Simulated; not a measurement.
Level of theory: DFT PBE, scalar-relativistic, plane waves, PAW. All cells share a 420 eV cutoff and Γ-centred k meshes spaced at most about 0.3 Å⁻¹ (about 0.25 or finer for metals, 2π included). Spin is collinear in cells that carry moments; the others ran without spin or lost their moments.

These are static total energies at zero pressure.

Compare these two cells of InRuF4, each relaxed at this level.

1. (parallel moments up to 0.7 μB)

```cif
data_structure
_symmetry_space_group_name_H-M 'P4/mmm'
_symmetry_Int_Tables_number 123
_cell_length_a 3.9844
_cell_length_b 3.9844
_cell_length_c 6.6906
_cell_angle_alpha 90.000
_cell_angle_beta 90.000
_cell_angle_gamma 90.000
_cell_volume 106.22
loop_
_atom_site_label
_atom_site_type_symbol
_atom_site_symmetry_multiplicity
_atom_site_Wyckoff_symbol
_atom_site_fract_x
_atom_site_fract_y
_atom_site_fract_z
_atom_site_occupancy
In1 In 1 d 0.50000 0.50000 0.50000 1
Ru1 Ru 1 a 0.00000 0.00000 0.00000 1
F1 F 2 g 0.00000 0.00000 0.29849 1
F2 F 2 f 0.00000 0.50000 0.00000 1
```

2. (no moments)

```cif
data_structure
_symmetry_space_group_name_H-M 'I4/mcm'
_symmetry_Int_Tables_number 140
_cell_length_a 5.4069
_cell_length_b 5.4069
_cell_length_c 13.4247
_cell_angle_alpha 90.000
_cell_angle_beta 90.000
_cell_angle_gamma 90.000
_cell_volume 392.47
loop_
_atom_site_label
_atom_site_type_symbol
_atom_site_symmetry_multiplicity
_atom_site_Wyckoff_symbol
_atom_site_fract_x
_atom_site_fract_y
_atom_site_fract_z
_atom_site_occupancy
In1 In 4 b 0.50000 0.00000 0.25000 1
Ru1 Ru 4 c 0.50000 0.50000 0.00000 1
F1 F 8 f 0.00000 0.00000 0.35166 1
F2 F 8 h 0.16992 0.66992 0.00000 1
```

Task: Which form is favoured at zero pressure, and by what margin per atom?

Result: Cell 2 is lower, by 38 meV/atom. Cell 1 has space group P4/mmm (No. 123), 17.7 Å³/atom and no gap on its mesh; cell 2 has space group I4/mcm (No. 140), 16.4 Å³/atom and no gap. Counting F atoms around In and Ru (those within 1.25 times the shortest such distance or 1.15 times the sum of covalent radii, 1.27 where that leaves under three; a plus sign parts nearer from farther groups; the shortest distance is added where it exceeds 1.18 times the sum of covalent radii), cell 1 has In 8+8 from 3.1 Å, Ru 6 and cell 2 has In 8+4 from 3.0 Å, Ru 6. Their magnetic states differ too. In cell 1, In is surrounded by 8 F at 3.12 Å (long against the sum of covalent radii); around Ru lie 6 F at 1.99–2.00 Å; around F on a site of symmetry 4mm lie 1 Ru at 2.00 Å, 5 F at 2.70–2.82 Å and 4 In at 3.12 Å; 1 more site not described. In cell 2, In is surrounded by 8 F at 3.03 Å (long against the sum of covalent radii); around Ru lie 6 F at 1.99–2.01 Å; F on a site of symmetry 4 has 1 Ru at 1.99 Å, 5 F at 2.73–2.83 Å and 4 In at 3.03 Å; 1 more site not described. Both come from invented guesses. The lowest form computed is the arrangement of cell 2 with parallel moments up to 0.6 μB (I4/mcm), 16 meV/atom below it.

Weakly bound directions are ill-defined at this level, which has no dispersion term (P4/mmm, I4/mcm), and this can change margins and order among such cells. Another magnetic order may lie lower. Cells relaxed within their symmetry can be saddle points. Some candidate types were left out of the draw beforehand, so a known form may be missing.
